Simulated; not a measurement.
All numbers below come from an electronic-structure code, DFT PBE, scalar-relativistic, plane waves, PAW. Cutoff 420 eV, Γ-centred meshes of about 0.25 Å⁻¹ or finer for metals and 0.3 Å⁻¹ for insulators (2π included), Gaussian smearing. Collinear spin where magnetic atoms keep a moment.

These are static total energies at zero pressure.

Two relaxed structures of MoBr₂:

A. (ferromagnetic moments up to 1.5 μB)

```
Mo Br
1.0
     1.86379    1.07606    7.22494
    -1.86379    1.07606    7.22494
     0.00000   -2.15212    7.22494
Mo Br
1 2
Direct
  0.00000 0.00000 0.00000
  0.73737 0.73737 0.73737
  0.26263 0.26263 0.26263
```

B. (ferromagnetic moments up to 2.8 μB)

```
Mo Br
1.0
     3.99291   -4.60025    0.00000
     3.99291    4.60025    0.00000
     0.00000    0.00000    3.78905
Mo Br
1 2
Direct
  0.50000 0.50000 0.00000
  0.72500 0.72500 0.50000
  0.27500 0.27500 0.50000
```

Question: Which would you expect to be lower, and how large is the difference?

Answer: A is lower, by 104 meV/atom. A has the cadmium chloride type, space group R-3m (No. 166), 29.0 Å³/atom and no gap on its mesh; B has space group Cmmm (No. 65), 46.4 Å³/atom and a gap of 0.83 eV. Counting Br atoms around Mo (those within 1.25 times the shortest such distance or 1.15 times the sum of covalent radii), A has Mo 6 and B has Mo 4. In A, Mo has 6 Br at 2.64 Å; Br has 3 Mo at 2.64 Å. In B, Mo is surrounded by 4 Br at 2.61 Å; Br is surrounded by 2 Mo at 2.61 Å. Both come from trial cells of a structure search, whose lowest cell (P2_1/m, 27.0 Å³/atom) lies 96 meV/atom below the lower of the two.

Weakly bound directions are ill-defined at this level, which has no dispersion term (R-3m, Cmmm), and this can change margins and order among such cells. Kohn–Sham gaps at this level usually fall short of measured ones. Another magnetic order may lie lower. Cells relaxed within their symmetry can be saddle points. Some candidate types were left out of the draw beforehand, so a known form may be missing.

Cost: 3 of the runs behind this (PBE cell relaxation; inputs of 3 to 6 atoms) took 46 s to 5.4 min of wall time each, on 1 to 4 threads of Intel Xeon at 2.7 GHz. Launch command of the longest: `dft run input.yaml --threads 4 --pin off --max-ram 10240MiB --backend cpu --events-out ev --progress --plain --runs-dir out`. The hosts were shared with other jobs. The program was a development build.
